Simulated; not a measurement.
All numbers below come from DFT PBE, scalar-relativistic, plane waves, PAW. Settings: cutoff 420 eV, Γ-centred meshes spaced at most about 0.3 Å⁻¹, and about 0.25 Å⁻¹ or finer for metals (2π included), Gaussian smearing. No spin polarisation.

Energies over the elements count from the elements' standard structures at the same level (O₂ as a molecule), with no fitted energy shifts.

Temperature and zero-point effects are left out. Only the structures computed here compete, so a lower one can exist. These runs have no spin–orbit coupling, which can matter for Tl. An odd number of electrons in the primitive cell allows no gap without spin; a larger cell or a magnetic state could open one. The cell is a metal run without spin; a magnetic state may lie lower.

A search for TlO2 gave 5 distinct relaxed structures. Coordination counts O atoms around Tl (those within 1.25 times the shortest such distance or 1.15 times the sum of covalent radii; a plus sign parts nearer from farther groups; the shortest distance is added where it is long for a bond). Cells relaxed within their symmetry can be saddle points.

Problem. Which structure of TlO2 came out lowest?

Solution. The one with space group Pmmm (No. 47), reached from: random cell with space group Fmmm. It has a = 3.434 Å, b = 4.244 Å, c = 4.498 Å, 21.8 Å³/atom, no gap on the mesh. Around Tl lie 4 O at 2.65 Å; O has 1 O at 1.33 Å and 2 Tl at 2.65 Å. Its energy over the elements is −0.12 eV/atom. It lies below the elements, which doesn't yet make it stable against other compounds or structures. An observed structure of this formula, if there is one, may be missing.

```yaml
crystal:
  lattice:
    - [3.43433, 0.00000, 0.00000]
    - [0.00000, 4.24360, 0.00000]
    - [0.00000, 0.00000, 4.49756]
  atoms:
    - { symbol: Tl, position: [0.00000, 0.50000, 0.00000] }
    - { symbol: O, position: [0.00000, 0.00000, 0.35209] }
    - { symbol: O, position: [0.00000, 0.00000, 0.64791] }
```

Problem. How much higher is the P6/mmm structure with 13.3 Å³/atom and coordination Tl 12 from 2.7 Å (reached from: TbCd2 type (P6/mmm))?

Solution. 0.67 eV/atom. It has the AlB2 type. It has no gap on its mesh.

Problem. How much higher is the F-43m structure with 13.6 Å³/atom and coordination Tl 4+6 (reached from: random cell)?

Solution. 0.56 eV/atom. It has no gap on its mesh.

Some structure types and database cells were kept out of the candidates from the start, so a known form may be missing.
